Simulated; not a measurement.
## Ge started on a Li site in rocksalt LiF, 64 atoms, charge +3

All numbers come from an electronic-structure code (PAW, plane waves, no spin–orbit coupling) at the single k point (¼, ¼, ¼) without its symmetry partners. The atoms were relaxed with PBEsol in a fixed cell; other functionals are single points on those atoms unless said otherwise. The valence top and gap of the host come from its small cell on a dense mesh, with the band extrema sought between the mesh points, lined up by the mean potential, PBEsol gap 9.05 eV, HSE06 gap 11.54 eV. The charge correction uses an assumed dielectric constant of 9.0.

Cell: a = 8.015 Å, b = 8.015 Å, c = 8.015 Å, α = 90.00°, β = 90.00°, γ = 90.00°.

Nearest atoms after relaxation, from the placed atom (for vacancies from the middle of the vacant sites): F at 1.81 Å, F at 1.81 Å, F at 1.81 Å, F at 1.81 Å, F at 1.81 Å, F at 1.81 Å, Li at 3.04 Å, Li at 3.04 Å.

Chemical potentials μ are those of reference phases of the elements at zero temperature by the same functional (the usual solids, diamond for C, grey Sn, and the molecules H2, N2, O2, F2, Cl2, Br2 and S8).

```csv
functional,E(defect) − E(host) − Σ nμ + q·E_VBM (eV),monopole (eV),alignment (eV),formation energy at E_F = VBM (eV),moment (μB),"wall time, shared host"
PBEsol,-7.93,2.55,1.00,-4.38,0 (no spin),14 s on NVIDIA H100 (relaxation)
HSE06,-12.30,2.55,1.04,-8.71,0 (no spin),24 s on NVIDIA H100
```

(1) How does the monopole term follow by hand for this cubic cell?

HSE06 one-electron levels near the gap (the ten most localised at most), from the host's valence top, not corrected for the charge's images:

| level (eV) | spin | filling | atoms sharing it | element of the atom with most weight |
| --- | --- | --- | --- | --- |
| -0.11 | both | 2.00 | 20.4 | spread |
| -0.07 | both | 2.00 | 19.2 | spread |
| -0.07 | both | 2.00 | 19.3 | spread |
| 0.02 | both | 2.00 | 12.2 | F |
| 0.10 | both | 2.00 | 24.0 | spread |
| 0.14 | both | 2.00 | 14.8 | F |
| 0.14 | both | 2.00 | 14.9 | F |
| 0.17 | both | 2.00 | 22.3 | spread |
| 0.17 | both | 2.00 | 22.5 | spread |
| 8.11 | both | 0.00 | 5.7 | Ge |

All elements are taken at their own reference at once; growth conditions shift these energies, within the limits that competing phases set.

One k point and a cell of this size can leave errors of several tenths of an eV in such numbers.

Results:

(1) q²·α·e²/(4πε₀)/(2εL) with the Madelung constant α = 2.837 and e²/4πε₀ = 14.40 eV·Å: 9 × 2.837 × 14.40 / (2 × 9.0 × 8.015) = 2.55 eV.
